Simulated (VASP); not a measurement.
Wanted: the native input for a VASP 6.6.1 run.

| Quantity | Value |
| --- | --- |
| Task | relaxation of the atoms |
| Functional | PBE |
| Potentials or basis | VASP PAW PBE potentials, release 64 (B, N, Mg) |
| Cutoff | 520 eV |
| k mesh | 2 × 2 × 1 |
| Occupations | fermi-dirac, width 0.02 eV |
| Spin | no spin polarisation |
| Dipole correction | no |
| Further INCAR settings | LREAL = Auto; ALGO = Fast; EDIFF = 1e-07; IBRION = 2; EDIFFG = -0.08; NSW = 45 |

The structure of MgB9N9 lies in POSCAR:

```
MgB9N9
1.0
    7.5300000000      0.0000000000      0.0000000000
   -3.7650000000      6.5211710000      0.0000000000
    0.0000000000      0.0000000000     13.0000000000
B N Mg
9 9 1
Direct
    0.0000000000      0.0000000000      0.0769231000
    0.0000000000      0.3333333000      0.0769231000
    0.0000000000      0.6666667000      0.0769231000
    0.3333333000      0.0000000000      0.0769231000
    0.3333333000      0.3333333000      0.0769231000
    0.3333333000      0.6666667000      0.0769231000
    0.6666667000      0.0000000000      0.0769231000
    0.6666667000      0.3333333000      0.0769231000
    0.6666667000      0.6666667000      0.0769231000
    0.2222222000      0.1111111000      0.0769231000
    0.2222222000      0.4444444000      0.0769231000
    0.2222222000      0.7777778000      0.0769231000
    0.5555556000      0.1111111000      0.0769231000
    0.5555556000      0.4444444000      0.0769231000
    0.5555556000      0.7777778000      0.0769231000
    0.8888889000      0.1111111000      0.0769231000
    0.8888889000      0.4444444000      0.0769231000
    0.8888889000      0.7777778000      0.0769231000
    0.2777671000      0.2253987000      0.2446154000
```

The cell was built by a generator and needn't be a form met in nature.

These files were run (other wordings do the same):

INCAR

```
SYSTEM = MgB9N9
PREC = Accurate
ENCUT = 520
EDIFF = 1E-7
ISMEAR = -1
SIGMA = 0.02
LREAL = Auto
LASPH = .TRUE.
NELM = 80
ALGO = Fast
ISIF = 2
LWAVE = .FALSE.
LCHARG = .FALSE.
GGA = PE
IBRION = 2
NSW = 45
EDIFFG = -0.08
```

KPOINTS

```
Automatic mesh
0
G
  2 2 1
  0 0 0
```

Potentials or basis: VASP PAW PBE potentials, release 64 (B, N, Mg).

Launch:

```console
$ cat potpaw_PBE.64/B/POTCAR potpaw_PBE.64/N/POTCAR potpaw_PBE.64/Mg/POTCAR > POTCAR
$ mpirun -np 1 vasp_std > vasp.out
```

It gave:

```yaml
Energy_gained_by_relaxing: 56.4 meV/atom
Ionic_steps: 26
Largest_force_after_relaxing: 0.078 eV/Å
Band_gap_on_the_k_mesh: 2.85 eV, direct
```

Caveat: the k mesh is coarse (spacing up to 0.48 Å⁻¹), so the values aren't converged.

Run time: 56 min on 1 thread of Intel(R) Xeon(R) Platinum 8488C (Sapphire Rapids) (shared host), peak memory 0.71 GiB.
